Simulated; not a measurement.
# Ti, A15: geometry optimisation

Computed with DFT, PBEsol, plane waves (420 eV) with PAW, scalar-relativistic. (PAW data from PBE, frozen cores regenerated.)

k-point mesh 5×5×5, Fermi-Dirac smearing 0.1 eV, no spin polarisation. Cell and atoms relax.

Starting structure:

```
Ti
1.0
     5.20809    0.00000    0.00000
     0.00000    5.20809    0.00000
     0.00000    0.00000    5.20809
Ti
8
Direct
  0.00000 0.00000 0.00000
  0.50000 0.50000 0.50000
  0.25000 0.00000 0.50000
  0.75000 0.00000 0.50000
  0.50000 0.25000 0.00000
  0.50000 0.75000 0.00000
  0.00000 0.50000 0.25000
  0.00000 0.50000 0.75000
```

Q: The pressure at the start is -5.1 GPa. By how much does the volume change?

A: From 17.66 to 16.75 Å³ per atom, -5.1 %. The final cell has a = 5.117 Å.

Q: How much energy does the relaxation gain?

A: 14.9 meV per atom.

Path of the relaxation (the plane waves are chosen anew near the end, which can shift the energy a little):

```
step  E − E(final) (meV/atom)  V (Å³/atom)  P (GPa)  max force (eV/Å)
   0                    14.88       17.658    -5.09             0.000
   1                     0.00       16.810    -0.34             0.000
   2                    -0.06       16.753     0.02             0.000
   3                     0.00       16.753     0.03             0.000
```

Cost: the PBEsol relaxation behind this (8 atoms in its input) took 8.8 s (wall time) on 4 threads of AMD EPYC 7R43 (Zen 3), with a peak memory of 0.6 GiB. Command: `dft run input.yaml --threads 4 --pin off --max-ram 8192MiB --backend cpu --events-out ev --progress --plain --runs-dir out`. The host was shared, so the time is rough. The program was a development build.
